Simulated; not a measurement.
Relaxing yttrium (omega (AlB2-type))

Theory: DFT, PBE, plane waves (420 eV) with PAW, scalar-relativistic.

k-point mesh 7×7×9, Fermi-Dirac smearing 0.05 eV, starting moments 1.00 ×3 μB. Cell and atoms relax.

Starting structure:

```yaml
crystal:
  lattice:
    - [5.71390, 0.00000, 0.00000]
    - [-2.85695, 4.94838, 0.00000]
    - [0.00000, 0.00000, 3.50262]
  atoms:
    - { symbol: Y, position: [0.00000, 0.00000, 0.00000] }
    - { symbol: Y, position: [0.33333, 0.66667, 0.50000] }
    - { symbol: Y, position: [0.66667, 0.33333, 0.50000] }
```

Task: The pressure at the start is -0.7 GPa. By how much does the volume change?

Result: From 33.01 to 32.45 Å³ per atom, -1.7 %. The final cell has a = 5.641 Å, c = 3.533 Å (c/a = 0.626).

Task: How much energy does the relaxation gain?

Result: 3.0 meV per atom.

Path of the relaxation (the plane waves are chosen anew near the end, which can shift the energy a little):

| step | E − E(final) (meV/atom) | V (Å³/atom) | P (GPa) | max force (eV/Å) |
| --- | --- | --- | --- | --- |
| 0 | 3.03 | 33.012 | -0.72 | 0.000 |
| 1 | 0.16 | 32.396 | 0.04 | 0.000 |
| 2 | -0.01 | 32.424 | 0.03 | 0.000 |
| 3 | -0.01 | 32.451 | 0.00 | 0.000 |
| 4 | 0.00 | 32.451 | 0.00 | 0.000 |

Task: Which magnetic state does it end in?

Result: non-magnetic.

A run of the PBE relaxation behind this (3 atoms in its input) took 39 s (wall time) on 2 threads of Arm Neoverse V1, with a peak memory of 0.43 GiB. Command: `dft run input.yaml --threads 2 --pin off --max-ram 6144MiB --backend cpu --events-out ev --progress --plain --runs-dir out`. The host was shared, and the program was a development build.
